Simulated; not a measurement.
**Polymorphs of YMg2O2**

These are results of DFT PBE, scalar-relativistic, plane waves, PAW, not measurements. All cells share a 420 eV cutoff and Γ-centred k meshes spaced at most about 0.3 Å⁻¹ (about 0.25 or finer for metals, 2π included). Spin is collinear in cells that carry moments; the others ran without spin or lost their moments.

Energies over the elements count from the elements' standard structures at the same level (O₂ as a molecule), with no fitted energy shifts.

Temperature and zero-point effects are left out. The comparison covers the computed candidates alone. In R-3m, P-3m1, I4/mmm at 14.5 Å³/atom, P4/mmm, P6/mmm at 24.9 Å³/atom and others an odd number of electrons in the primitive cell allows no gap without spin; a larger cell or a magnetic state could open one. A magnetic state wasn't ruled out in cells without spin, among them R-3m, P-3m1, I4/mmm at 14.5 Å³/atom, P4/mmm, P6/mmm at 24.9 Å³/atom and others. Another magnetic order may lie lower.

Invented guesses were relaxed alike, and ends that match in structure, energy and magnetic state were merged. ΔE counts from the first row. Coordination counts O atoms around Mg and Y (those within 1.25 times the shortest such distance or 1.15 times the sum of covalent radii; a plus sign parts nearer from farther groups; the shortest distance is added where it is long for a bond). The ends were matched against large subsets of the Crystallography Open Database and the Materials Project, so a missing match doesn't prove that a structure is unreported.

```csv
#,reached from,type and space group,atoms,Å³/atom,coordination,ΔE (meV/atom),gap on mesh (eV),moments,in databases
1,"CaIn2N2 type (C2/m), changed on relaxing",R-3m (No. 166),5,14.3,"Y 6, Mg 3",0,0.00,none,no match
2,La2PBr2 type (P-3m1),P-3m1 (No. 164),5,14.2,"Y 6, Mg 3",11,0.00,none,no match
3,ErSi2Ru2 type (I4/mmm),I4/mmm (No. 139),5,14.5,"Y 8 from 3.1 Å, Mg 4",332,0.00,none,no match
4,CeMg2Si2 type (P4/mmm),P4/mmm (No. 123),5,13.7,"Y 8, Mg 4",618,0.00,none,no match
5,random cell,P6/mmm (No. 191),5,28.5,"Y 6, Mg 6 from 4.4 Å",1194,0.00,"parallel, 0.5 μB",no match
6,random cell,P6/mmm (No. 191),5,24.9,"Y 2, Mg 6 from 3.0 Å",1606,0.00,none,no match
7,random cell,I4/mmm (No. 139),5,24.8,"Y 2, Mg 4+4 from 3.4 Å",1657,0.00,none,no match
```

The lowest: Space group R-3m (No. 166), trigonal, a = 3.193 Å, c = 24.211 Å. Around Y lie 6 O at 2.42 Å, 6 Y at 3.19 Å and 6 Mg at 3.32 Å; Mg has 3 O at 2.20 Å, 9 Mg at 3.14–3.19 Å and 3 Y at 3.32 Å; around O lie 3 Mg at 2.20 Å and 3 Y at 2.42 Å. Its energy over the elements is −1.96 eV/atom. Whether it is stable depends on the other phases of the system, which aren't compared here. An observed structure of this formula, if there is one, may be missing.

```
Y Mg O
1.0
     1.59656    0.92177    8.07037
    -1.59656    0.92177    8.07037
     0.00000   -1.84354    8.07037
Y Mg O
1 2 2
Cartesian
  0.0000 0.0000 0.0000
  0.0000 0.0000 5.3077
  0.0000 0.0000 18.9034
  0.0000 0.0000 9.6406
  0.0000 0.0000 14.5705
```

The second: Space group P-3m1 (No. 164), trigonal, a = 3.179 Å, c = 8.103 Å. Around Y lie 6 O at 2.42 Å, 6 Y at 3.18 Å and 6 Mg at 3.33 Å; around Mg lie 3 O at 2.19 Å, 9 Mg at 3.14–3.18 Å and 3 Y at 3.33 Å; around O lie 3 Mg at 2.19 Å and 3 Y at 2.42 Å. Counting O atoms around Mg and Y, the first and the second both have Y 6, Mg 3. Shaken at random and relaxed again, row 2 came back. Cells without such a test can be saddle points.

```yaml
crystal:
  lattice:
    - [3.17866, 0.00000, 0.00000]
    - [-1.58933, 2.75280, 0.00000]
    - [0.00000, 0.00000, 8.10284]
  atoms:
    - { symbol: Y, position: [0.00000, 0.00000, 0.00000] }
    - { symbol: Mg, position: [0.33333, 0.66667, 0.65735] }
    - { symbol: Mg, position: [0.66667, 0.33333, 0.34265] }
    - { symbol: O, position: [0.66667, 0.33333, 0.80552] }
    - { symbol: O, position: [0.33333, 0.66667, 0.19448] }
```

Some candidate types were left out of the draw beforehand, so a known form may be missing.
